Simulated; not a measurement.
# KYbS₂ in the NaFeO2-type structure

Level of theory: PBE+U, U_eff = 7.0 eV (Dudarev form) on Yb f, fully localised double counting, collinear spin, scalar-relativistic, 420 eV, PAW set soft_2, 6×6×6 mesh, Gaussian smearing of 0.05 eV; plane-wave PAW code unnamed.

```
K Yb S
1.0
     1.98799    1.14777    7.21716
    -1.98799    1.14777    7.21716
     0.00000   -2.29553    7.21716
K Yb S
1 1 2
Direct
  0.50000 0.50000 0.50000
  0.00000 0.00000 0.00000
  0.26670 0.26670 0.26670
  0.73330 0.73330 0.73330
```

The cell is an idealised prototype at the compound's measured volume; the real structure may be a distorted variant.

Cell and atoms stay fixed. Atoms count from 1 in the text and from 0 in parts of the program's output.

Two runs on this cell converged from different starts. The ends of their outputs, energies left out (λ are the eigenvalues of a shell's occupation matrix):

Run A:

```
Magnetization: 0.9360 μB (22.9680 up, 22.0320 down)
Absolute magnetization: 0.9546 μB (∫|ρ↑−ρ↓|, with the PAW one-centre terms)
Per-site moments (μB) at R_I (Å): [(0.00313, 1.30186), (0.79643, 1.11839), (0.04961, 1.11839), (0.04961, 1.11839)]
Entropy (-TS):   -0.005004 eV (-1.251 meV/atom)
Fermi energy:    6.834743 eV
--- Forces (eV/Å), atoms counted from 1 ---
  atom   1  K      0.00000000     0.00000000     0.00000000
  atom   2  Yb     0.00000000     0.00000000     0.00000000
  atom   3  S      0.00000000     0.00000000    -0.09204962
  atom   4  S      0.00000000     0.00000000     0.09204962
--- Stress (GPa, compression-positive) ---
        2.222876       0.000000       0.000000
        0.000000       2.222876       0.000000
        0.000000       0.000000       1.776185
  P = ⅓ Tr σ = 2.0740 GPa (20.740 kbar)
--- Löwdin populations: 4 sites ---
  site symbol       q [e]    m [muB]
     0      K      8.2095     0.0024
     1     Yb     23.7360     0.7716
     2      S      6.4542     0.0778
     3      S      6.4542     0.0778
--- Occupation matrices: 1 shell (run DFT+U table (all-electron-ortho-atomic); ε = 4.76e-3) ---
  Yb1 f_4F up     Tr n = 6.9877  λ = 0.997 0.998 0.998 0.998 0.999 0.999 0.999
  Yb1 f_4F dn     Tr n = 6.2058  λ = 0.215 0.998 0.998 0.998 0.999 0.999 0.999
```

Run B:

```
Magnetization: 1.0000 μB (23.0000 up, 22.0000 down)
Absolute magnetization: 1.0181 μB (∫|ρ↑−ρ↓|, with the PAW one-centre terms)
Per-site moments (μB) at R_I (Å): [(0.00163, 1.30186), (0.94252, 1.11839), (0.01771, 1.11839), (0.01771, 1.11839)]
Fermi energy:    7.228204 eV
--- Forces (eV/Å), atoms counted from 1 ---
  atom   1  K      0.00000000     0.00000000     0.00000000
  atom   2  Yb     0.00000000     0.00000000     0.00000000
  atom   3  S      0.00000087     0.00000150    -0.02612062
  atom   4  S     -0.00000087    -0.00000150     0.02612062
--- Stress (GPa, compression-positive) ---
        1.217011      -0.000001       0.000009
        0.000001       1.217001       0.000002
       -0.000001      -0.000003       1.438519
  P = ⅓ Tr σ = 1.2908 GPa (12.908 kbar)
--- Löwdin populations: 4 sites ---
  site symbol       q [e]    m [muB]
     0      K      8.2104     0.0016
     1     Yb     23.6737     0.9207
     2      S      6.4768     0.0350
     3      S      6.4768     0.0350
--- Occupation matrices: 1 shell (run DFT+U table (all-electron-ortho-atomic); ε = 2.83e-3) ---
  Yb1 f_4F up     Tr n = 6.9845  λ = 0.997 0.998 0.998 0.998 0.998 0.998 0.998
  Yb1 f_4F dn     Tr n = 6.0611  λ = 0.072 0.998 0.998 0.998 0.998 0.998 0.998
```

**Question.** Which run lies higher in energy, by how much, and why?

**Answer.** Run A, by 93.5 meV/atom. Run A has no gap on the mesh (a metal); run B has a gap of 0.52 eV and a whole-number cell moment of 1 μB, as a collinear insulator must have. Run A kept 12 symmetry operations, run B 2. Flag on run A: possible saddle point. Both fill the same number of orbitals in each spin, so they differ in which orbitals are filled. With J = 0 the Hubbard energy is (U/2) Σ λ(1 − λ), a penalty on fractional natural occupations. The sums Σ λ(1 − λ) over the cell's shells are 0.09 for run B and 0.19 for run A, which at U/2 = 3.50 eV give 0.33 and 0.66 eV per cell. Of the difference of 0.37 eV per cell, the Hubbard term gives 0.34 eV and all other terms 0.03 eV, so most of it is the Hubbard term. The other terms are taken on each state's own density, so they aren't the result of a run without U.

With one Yb ion in the cell, Yb moments can't oppose each other.

In the lower state the fixed cell carries a pressure of 1.3 GPa (the cell is smaller than this level of theory would relax to); relaxing would change energies and could change the order of close states.

Run A started from: random orbitals: single harmonics, high spin, moments Yb2 1.00 μB, occupations held for 12 iterations. Run B started from: random orbitals: pairs of harmonics, high spin, moments Yb2 1.00 μB, occupations held until the density converged. At this level the cell was started in 11 ways. Run B holds the lowest state found for this cell, which doesn't make it the ground state. For metallic states the mesh is coarse, so energy differences carry some meV/atom. Spin–orbit coupling is left out. The value of U was drawn from a range and not derived for this compound; another value can change gaps, moments and the order of states. Gaps are Kohn–Sham gaps over the k-mesh alone and may be smaller between its points.

Timing: 11 timed runs behind this (inputs of 4 atoms) needed 7.4 s to 3.9 min of wall time each (median 60 s), on 4 threads of Arm Neoverse V1. Launch command: `dft run input.yaml --threads 4 --pin off --max-ram 6144MiB --backend cpu --events-out ev --progress --plain --runs-dir out`. The hosts were shared, so the times are rough. The program was a development build.
